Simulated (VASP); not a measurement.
Cu2O (strained antifluorite), r²SCAN single-point calculation: the unnamed code's output and VASP's

```xyz
3
Lattice="-0.1649 2.4581 2.4581 2.4581 -0.1649 2.4581 2.4581 2.4581 -0.1649" Properties=species:S:1:pos:R:3 pbc="T T T"
O     0.0000    0.0000    0.0000
Cu    1.2073    1.2073    1.2073
Cu    3.5439    3.5439    3.5439
```

The unnamed code printed

```
SCF 1 converged in 9 iterations: F = -13828.336915 eV  dr2 = 1.93e-8
  Residual-converged pass: ⟨swp⟩=1.0  Hψ=1951  notcnv=0  max |occ|·‖R‖ = 7.0e-9 eV (tolerance 1.0e-8 eV)  dr2=1.93e-8  dr2_τ=5.17e-10  dr2_onsite=3.33e-9  max |Δocc| = 2.2e-10
  greatest PAW one-centre occupation: 1.002 electrons in one spin orbital (limit 2), on the Cu atom at site 2 (counted from 0), in its partial waves of l = 0
NSCF: frozen V_eff on 8 k-points
SCF converged after 9 iterations
Free energy (F): -13828.336915 eV
Harris-Foulkes:  -13828.336915 eV  (|F-HF|=1.24e-8)
Internal energy: -13828.333568 eV  (E = F + TS)
E sigma→0 (E₀):  -13828.335241 eV
Entropy (-TS):   -0.003347 eV (-1.116 meV/atom)
Fermi energy:    13.053746 eV
--- Per-component energies (eV) ---
  E_band       = -845.025743
  E_kinetic    = 684.831909
  E_local      = -10073.781928  (includes V_loc(G=0)·N_el)
  E_nonlocal   = 1879.496619
  E_hartree    = 4288.274382
  E_xc         = -191.823739
  E_vxc        = -277.201410  (∫ρ·V_xc dr)
  E_paw        = -3847.258232  (= ΣΔE_a)
  E_vpaw       = -1652.011924  (= ΣTr[D̂ρ^β])
  E_aug_tail   = 0.001064  (compensation charges beyond the density's cutoff)
  E_vtau       = 17.075020  (kinetic-family band-sum trace: ∫τ·v_τ [+ j·A + Jᵃ·Aᵃ] dr)
  E_ewald      = -6567.439488
  E_core_change = -0.634155  (= ΣΔE_core)
  E_smearing   = -0.003347  (= −TS)
  E_closure    = -0.000000  (closes the sum)
  Σ components = -13828.336915   (vs F -13828.336915, Δ=0.00e0)
--- Forces (eV/Å), atoms counted from 1 ---
  atom   1  O      0.00000000    -0.00000000     0.00000000
  atom   2  Cu     0.00051634     0.00051634     0.00051634
  atom   3  Cu    -0.00051634    -0.00051634    -0.00051634
  max |Σ_I F_I| component: 1.84e-17 eV/Å
--- Stress (GPa, compression-positive) ---
        1.431784      -0.723957      -0.723957
       -0.723957       1.431784      -0.723957
       -0.723957      -0.723957       1.431784
  P = ⅓ Tr σ = 1.4318 GPa (14.318 kbar)
--- Band table (eV; the first three rows and the last of 65) ---
  k-point 0: bands = ["-102.1461", "-102.1293", "-58.0593", "-58.0256", "-58.0256", "-58.0181", "-57.9702", "-57.9702", "-7.2984", "7.3281", "7.3281", "7.3438", "9.8609", "10.0172", "10.0172", "12.0139", "12.0828", "12.0828", "12.5689", "12.5689", "12.9018", "12.9018", "13.0631", "20.8883", "20.8883", "23.2232"]
  k-point 1: bands = ["-102.1454", "-102.1300", "-58.0578", "-58.0242", "-58.0236", "-58.0191", "-57.9724", "-57.9722", "-7.2514", "6.9452", "7.3753", "7.3819", "10.0729", "10.1032", "10.4819", "11.8655", "11.9745", "11.9787", "12.4294", "12.4619", "12.8771", "12.8931", "13.0564", "20.1542", "21.2360", "23.1897"]
  k-point 2: bands = ["-102.1436", "-102.1318", "-58.0537", "-58.0256", "-58.0181", "-58.0168", "-57.9786", "-57.9778", "-7.1361", "6.3707", "7.4606", "7.5167", "10.2454", "10.3518", "11.3550", "11.6093", "11.7249", "11.8352", "12.0347", "12.1211", "12.9134", "12.9231", "13.1031", "18.6947", "22.0323", "23.3438"]
  k-point 64: bands = ["-102.1393", "-102.1359", "-58.0421", "-58.0390", "-58.0039", "-58.0039", "-57.9928", "-57.9928", "-6.8743", "6.0869", "7.5880", "7.5880", "10.7595", "10.7877", "10.7877", "11.3366", "11.3366", "11.5142", "11.5142", "11.9082", "12.9042", "12.9042", "14.1950", "18.2366", "21.7807", "21.7807"]
```

The two codes use different PAW datasets and cutoffs. VASP's cell holds 28 valence electrons and the unnamed code's 44. The unnamed code's stress includes a Pulay correction; VASP's doesn't.

What does VASP give for the same cell and level of theory?

gap between bands v and c -0.09 eV (bands overlap: a metal); least direct gap 0.07 eV; pressure 2.1 GPa.

From OUTCAR

```
k-points           NKPTS =     65   k-points in BZ     NKDIM =     65   number of bands    NBANDS=     21

   NELECT =      28.0000    total number of electrons

   dimension x,y,z NGX =    28 NGY =   28 NGZ =   28
   dimension x,y,z NGXF=    56 NGYF=   56 NGZF=   56

  energy-cutoff  :      520.00
  volume of cell :       32.69
      direct lattice vectors                 reciprocal lattice vectors
    -0.164883446  2.458059513  2.458059513    -0.184010239  0.197240903  0.197240903
     2.458059513 -0.164883446  2.458059513     0.197240903 -0.184010239  0.197240903
     2.458059513  2.458059513 -0.164883446     0.197240903  0.197240903 -0.184010239

 k-points in reciprocal lattice and weights: KPOINTS created by Atomic Simulation Env
   0.00000000  0.00000000  0.00000000       0.002
   0.12500000  0.00000000 -0.00000000       0.012
   0.25000000  0.00000000 -0.00000000       0.012
   0.37500000  0.00000000  0.00000000       0.012
   0.50000000  0.00000000 -0.00000000       0.006
   0.12500000  0.12500000  0.00000000       0.012
   0.25000000  0.12500000  0.00000000       0.023
   0.37500000  0.12500000 -0.00000000       0.023
   ...

 E-fermi :   6.0585

 k-point     1 :       0.0000    0.0000    0.0000
  band No.  band energies     occupation
      1     -14.2879      2.00000
      2       0.3381      2.00000
      3       0.3381      2.00000
      4       0.3528      2.00000
      5       2.8754      2.00000
      6       3.0182      2.00000
      7       3.0182      2.00000
      8       5.0088      2.00000
      9       5.0815      2.00000
     10       5.0815      2.00000
     11       5.5678      2.00000
     12       5.5678      2.00000
     13       5.9081      1.99891
     14       5.9081      1.99891
     15       6.0699      0.72287
     16      13.8804      0.00000
     17      13.8804      0.00000
     18      16.2220      0.00000
     19      20.9759      0.00000
     20      21.0425      0.00000
     21      21.0425      0.00000

 k-point     2 :       0.1250    0.0000   -0.0000
  band No.  band energies     occupation
      1     -14.2406      2.00000
      2      -0.0438      2.00000
      3       0.3844      2.00000
      4       0.3917      2.00000
      5       3.0739      2.00000
      6       3.1041      2.00000
      7       3.4938      2.00000
      8       4.8636      2.00000
      9       4.9724      2.00000
     10       4.9779      2.00000
     11       5.4274      2.00000
     12       5.4600      2.00000
     13       5.8829      1.99969
     14       5.8995      1.99929
     15       6.0624      0.90305
     16      13.1482      0.00000
     17      14.2301      0.00000
     18      16.1897      0.00000
     19      20.4133      0.00000
     20      20.6703      0.00000
     21      20.8280      0.00000

 k-point     3 :       0.2500    0.0000   -0.0000
  band No.  band energies     occupation
      1     -14.1250      2.00000
      2      -0.6176      2.00000
      3       0.4697      2.00000
      4       0.5262      2.00000
      5       3.2464      2.00000
      6       3.3521      2.00000
      7       4.3571      2.00000
      8       4.6120      2.00000
      9       4.7247      2.00000
     10       4.8341      2.00000
     11       5.0323      2.00000
     12       5.1192      2.00000
     13       5.9208      1.99795
     14       5.9286      1.99697
     15       6.1081      0.15421
     16      11.6940      0.00000
     17      15.0311      0.00000
     18      16.3452      0.00000
     19      19.6068      0.00000
     20      19.8684      0.00000
     21      20.6565      0.00000

 k-point     4 :       0.3750    0.0000    0.0000
  band No.  band energies     occupation
      1     -14.0064      2.00000
      2      -0.9875      2.00000
      3       0.5613      2.00000
      4       0.6695      2.00000
      5       3.5355      2.00000
      6       3.7222      2.00000
      7       4.2095      2.00000
      8       4.4194      2.00000
      9       4.4224      2.00000
     10       4.5915      2.00000
     11       4.6959      2.00000
     12       4.8152      2.00000
     13       5.9637      1.98267
     14       6.1213      0.08302
     15       6.7706      0.00000
     16      10.4641      0.00000
     17      15.6883      0.00000
     18      16.3301      0.00000
     19      19.3602      0.00000
     20      19.4593      0.00000
     21      21.2579      0.00000

 ...

  Total        0.4269541      0.4269541      0.4269541     -0.1219504     -0.1219504     -0.1219504
  in kB       20.9270281     20.9270281     20.9270281     -5.9773629     -5.9773629     -5.9773629
  external PRESSURE =      20.9270281 kB  Pullay stress =       0.0000000 kB

 POSITION                                       TOTAL-FORCE (eV/Angst)
 -----------------------------------------------------------------------------------
      0.00000      0.00000      0.00000         0.000000      0.000000      0.000000
      1.20731      1.20731      1.20731         0.006223      0.006223      0.006223
      3.54393      3.54393      3.54393        -0.006223     -0.006223     -0.006223
 -----------------------------------------------------------------------------------
    total drift:                                0.000000      0.000000      0.000000

  FREE ENERGIE OF THE ION-ELECTRON SYSTEM (eV)
  ---------------------------------------------------
  free  energy   TOTEN  =       -27.5579275449 eV

  energy  without entropy=      -27.5545883176  energy(sigma->0) =      -27.55625793
```

The r2SCAN single point behind this (3 atoms in its input) needed 3.1 min (wall time) on one MPI rank of Intel Xeon Platinum 8488C. Launch command: `mpirun -np 1 vasp_std`. The host was shared with other jobs, which can slow a run.
